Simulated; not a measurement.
A plane-wave run on Ta$_{2}$As$_{2}$SeS

input.yaml

```yaml
crystal:
  lattice:
    - [0.002059, -0.004392, 4.897958]
    - [3.561829, -0.007021, 0.001498]
    - [1.767754, 6.172223, -2.453751]
  atoms:
    - { symbol: Ta, position: [0.672721, 0.841686, 0.261992] }
    - { symbol: Ta, position: [0.362959, 0.137511, 0.746827] }
    - { symbol: As, position: [0.250507, 0.50551, 0.007957] }
    - { symbol: As, position: [0.730968, 0.485402, 0.996406] }
    - { symbol: S, position: [0.235549, 0.861938, 0.405398] }
    - { symbol: Se, position: [0.786484, 0.162496, 0.596618] }
kpoints:
  mp_grid: { grid: [4, 5, 3], shift: [0.0, 0.0, 0.5] }
magnetization:
  spin_polarized: false
scf:
  occupations: { method: cold, width: 0.1464 }
  lower_state_search: "off"
  max_iter: 200
hamiltonian:
  pseudopotentials: { kind: paw }
  xc: { exchange: { slater: 0.54, pbe: 0.46 }, correlation: pbe }
basis:
  ecutwfc: 420
  fft_grid_basis: typed
output:
  forces: true
  stress: true
  eigenvalues: true
  bader: true
  populations: true
  elf: true
  write_potential: true
  volumetric_format: npy
  dos:
    e_range: [-12, 8]
    de: 0.05
    projected: { site_lists: { As: [As], S: [S], Se: [Se], Ta: [Ta] } }
checkpoint:
  read: saved_state
```

The saved state is an earlier solution for the same cell, perhaps on another mesh. 

Excerpt of what it printed:

```
Pseudopotentials: kind: paw
Pseudopotential: Ta, paw, valence charge 13, recommended cutoff 420 eV (normal), Ta.paw
Pseudopotential: As, paw, valence charge 15, recommended cutoff 420 eV (normal), As.paw
Pseudopotential: S, paw, valence charge 6, recommended cutoff 420 eV (normal), S.paw
Pseudopotential: Se, paw, valence charge 16, recommended cutoff 420 eV (normal), Se.paw
Functional definition: unnamed
  exchange = 0.54*slater_x + 0.46*pbe_x
  correlation = pbe_c
Crystal: 6 atoms, lattice volume = 107.701 Å³
Basis set: ecut = 420 eV, 2127 PW (Γ), exchange–correlation on 72×48×96 points (8 copies of the dense FFT grid, shifted against one another)
Bands: 47, of which v1, the nominal top of the filled ones, is band 39 counted from 1 (38 counted from 0)
Symmetry: 1 space group operations
Space group: P1 (ITA 1), of the structure as read, at distance tolerance 4.8e-5 Å
k-points: 31 of 60 (time reversal used)
Initial density: read from a saved state, or passed on in memory by an earlier SCF of this step, an earlier step, the calling program or the single point that the run made first
Functional: x = 0.54 slater + 0.46 pbe(κ = 0.804, μ = 0.2195), c = pbe(β = 0.0667)
Free energy (F): -35367.5134 eV
Harris-Foulkes:  -35367.5134 eV  (|F-HF|=1.95e-8)
Internal energy: -35367.5123 eV  (E = F + TS)
E sigma→0 (E₀):  -35367.5130 eV
Entropy (-TS):   -0.0011 eV (-0.179 meV/atom)
Fermi energy:    14.7670 eV
Step filling:    the computed levels leave a gap of 0.0048 eV = 0.0 smearing widths at the electron count; against every level under it full and every level over it empty, smearing changes F+E_penalty+E_count by -3.025 meV and its σ→0 estimate by -2.666 meV
--- Per-component energies (eV) ---
  E_band       = -951.7983
  E_kinetic    = 1167.6404
  E_local      = -7069.9293  (includes V_loc(G=0)·N_el)
  E_nonlocal   = -1858.9010
  E_hartree    = 3559.1068
  E_xc         = -785.5196
  E_vxc        = -752.9104  (∫ρ·V_xc dr)
  E_paw        = -22409.8698  (= ΣΔE_a)
  E_vpaw       = 444.0919  (= ΣTr[D̂ρ^β])
  E_aug_tail   = -0.0003  (compensation charges beyond the density's cutoff)
  E_ewald      = -7974.5447
  E_core_change = 4.5052  (= ΣΔE_core)
  E_smearing   = -0.0011  (= −TS)
--- Forces (eV/Å), atoms counted from 1 ---
  atom   1  Ta     0.7257     0.0336    -1.0228
  atom   2  Ta    -0.5055     0.2612    -0.3604
  atom   3  As    -0.1117     0.1299    -0.9046
  atom   4  As     0.2694    -0.3244     2.1441
  atom   5  S     -1.0123     0.8110    -1.0428
  atom   6  Se     0.6344    -0.9113     1.1865
--- Stress (GPa, compression-positive) ---
       -9.7893       2.6735       0.5895
        2.6735     -12.6077      -1.2611
        0.5895      -1.2611       8.2746
  P = ⅓ Tr σ = -4.7074 GPa (-47.074 kbar)
--- Löwdin populations: 6 sites ---
  site symbol       q [e]
     0     Ta     12.5240
     1     Ta     12.5564
     2     As     15.0735
     3     As     15.0621
     4      S      6.2691
     5     Se     16.1337
  spilling = 0.0049 (of n_electrons = 78.0000)
--- Bader charges: 6 sites ---
  site symbol  charge [e]  shift [e]
     0     Ta      1.4676     0.0039
     1     Ta      1.4333     0.0042
     2     As     -0.5194     0.0012
     3     As     -0.6609     0.0026
     4      S     -0.9384     0.0019
     5     Se     -0.7822     0.0024
```

Origin: a cell with a point defect, so it need not be a known compound. Caveats: many states at the Fermi level without spin polarisation, so a magnetic state may lie lower; the k mesh is coarse if the cell is a metal; atoms or cell far from equilibrium.

The run behind this (6 atoms in its input) needed 95 s (wall time) on one thread (processor not recorded). The program was a development build.
